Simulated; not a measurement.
Structures of Zn$_{2}$Se$_{3}$: which is lowest?

Plane-wave DFT with scalar-relativistic PAW potentials, cutoff 420 eV, Γ-centred meshes chosen by cell and gap, Gaussian smearing with energies taken to zero width. Every cell was relaxed (cell and atoms) in a run of its own, within the symmetry of its start. Functional: PBE.

Relaxed structures (starts from databases or built by putting these elements on another compound's sites):
A. Pn-3m, 10 atoms in the computed cell, a = 6.222 Å; sites (symmetry × multiplicity) Zn .-3m × 4, Se -42.m × 6; start: built
B. R-3m, 5 atoms in the computed cell, a = 3.833 Å, c = 23.915 Å; sites (symmetry × multiplicity) Zn 3m × 6, Se -3m × 3 + 3m × 6; start: built

Question: Rank them by energy. Could pressure change the order?

Answer:
| structure | group | E − E(lowest) (meV/atom) | V (Å³/atom) | gap on mesh (eV) |
| --- | --- | --- | --- | --- |
| B | R-3m | 0.0 | 20.28 | 0.00 |
| A | Pn-3m | 114 | 24.09 | 0.00 |

B is lowest, 114 meV/atom under A. The lowest is also the densest of these, so pressure wouldn't bring one of the others in at first order. Other structures may lie lower than all of these, and vibrations aren't counted.

Spin polarisation was left out, and a magnetic state may lie lower.

Run times: of two timed runs behind this (PBE cell relaxation; inputs of 5 to 10 atoms), the shorter took 53 s of wall time and the longer 17 min, on one thread of Intel Xeon 6975P-C (Granite Rapids) or Intel Xeon at 2.5 GHz (Skylake/Cascade Lake). The hosts were shared, and the program was a development build.
